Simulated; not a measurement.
## Relaxing Sn3As

These are results of DFT PBE, scalar-relativistic, plane waves, PAW, not measurements. Cutoff 420 eV, Γ-centred k mesh, Gaussian smearing, no spin polarisation in the final step.

Sn3As was placed on the A15 structure type (Pm-3n, No. 223), with As in place of Si, Sn in place of Cr, at a guessed volume.

```xyz
8
Lattice="5.9465 0.0000 0.0000 0.0000 5.9465 0.0000 0.0000 0.0000 5.9465" Properties=species:S:1:pos:R:3 pbc="T T T"
Sn    0.0000    2.9733    1.4866
Sn    0.0000    2.9733    4.4599
Sn    1.4866    0.0000    2.9733
Sn    4.4599    0.0000    2.9733
Sn    2.9733    4.4599    0.0000
Sn    2.9733    1.4866    0.0000
As    0.0000    0.0000    0.0000
As    2.9733    2.9733    2.9733
```

Cell and atoms relax at zero pressure; the relaxation can't lower the symmetry of the start.

The zero of energy is the elements' standard structures at the same level; no fitted shifts are applied.

(1) Which crystal results?

(2) What are its volume, energy, density and gap?

## Answers

(1) It keeps Pm-3n (No. 223). The result has the A15 structure. Conventional cell: a = 5.960 Å. Sn is coordinated by 2 Sn at 2.98 Å, 4 As at 3.33 Å and 8 Sn at 3.65 Å; As is coordinated by 12 Sn at 3.33 Å.

Space group Pm-3n (No. 223). a = 5.960 Å, b = 5.960 Å, c = 5.960 Å, α = 90.00°, β = 90.00°, γ = 90.00°
```json
{"atom": "Sn", "site": "6c", "symmetry": "-4m.2", "x": "0.0000", "y": "0.5000", "z": "0.2500"}
{"atom": "As", "site": "2a", "symmetry": "m-3.", "x": "0.0000", "y": "0.0000", "z": "0.0000"}
```

(2) The volume per atom is 26.47 Å³, the density is 6.76 g/cm³ and the energy over the elements is 0.21 eV/atom. The gap on the 6×6×6 mesh is 0 eV (a metal).

The final run used a 6×6×6 mesh on its 8-atom cell and 0.10 eV smearing. For metals, differences of a few meV/atom aren't resolved. A structure relaxed within its symmetry needn't be a true minimum.

Cost: 2 runs of about 1.8 core-minutes in all, on Arm Neoverse V1 (shared hosts).